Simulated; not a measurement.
A plane-wave DFT run (scalar-relativistic PAW potentials unless the input names others): input and command.

```yaml
crystal:
  lattice:
    - [-1.6446037448, 1.6446037448, 4.0748440699]
    - [1.6446037448, -1.6446037448, 4.0748440699]
    - [1.6446037448, 1.6446037448, -4.0748440699]
  atoms:
    - { symbol: fe, position: [0.0, 0.0, 0.0], spin: 2.25 }
    - { symbol: Ge, position: [0.6589141759, 0.6589141759, 0.0] }
    - { symbol: Ge, position: [0.3410858241, 0.3410858241, 0.0] }
basis:
  ecutwfc: 420
kpoints:
  mp_grid: { grid: [20, 20, 20] }
hamiltonian:
  xc: pbe
scf:
  occupations: { method: gaussian, width: 0.1 }
  max_iter: 100
output:
  forces: true
  eigenvalues: true
  stress: true
magnetization:
  spin_polarized: true
```

```bash
dft run input.yaml --threads 1 --pin off --max-ram 2560MiB --backend cpu --events-out ev --progress --plain --runs-dir out
```

Problem. Will this input run?

Solution. The program refuses it, because of an unknown element (crystal.atoms[0].symbol: "Fe" → "fe"). With the sound run's settings it is accepted.

Abridged log:
```
Error: YAML parse error: error: line 7 column 17: `fe` is not an element symbol (H … Og, case-exact)
 --> <input>:7:17
  |
5 |     - [1.6446037448, 1.6446037448, -4.0748440699]
6 |   atoms:
7 |     - { symbol: fe, position: [0.0, 0.0, 0.0], spin: 2.25 }
  |                 ^ `fe` is not an element symbol (H … Og, case-exact)
8 |     - { symbol: Ge, position: [0.6589141759, 0.6589141759, 0.0] }
9 |     - { symbol: Ge, position: [0.3410858241, 0.3410858241, 0.0] }
  |
```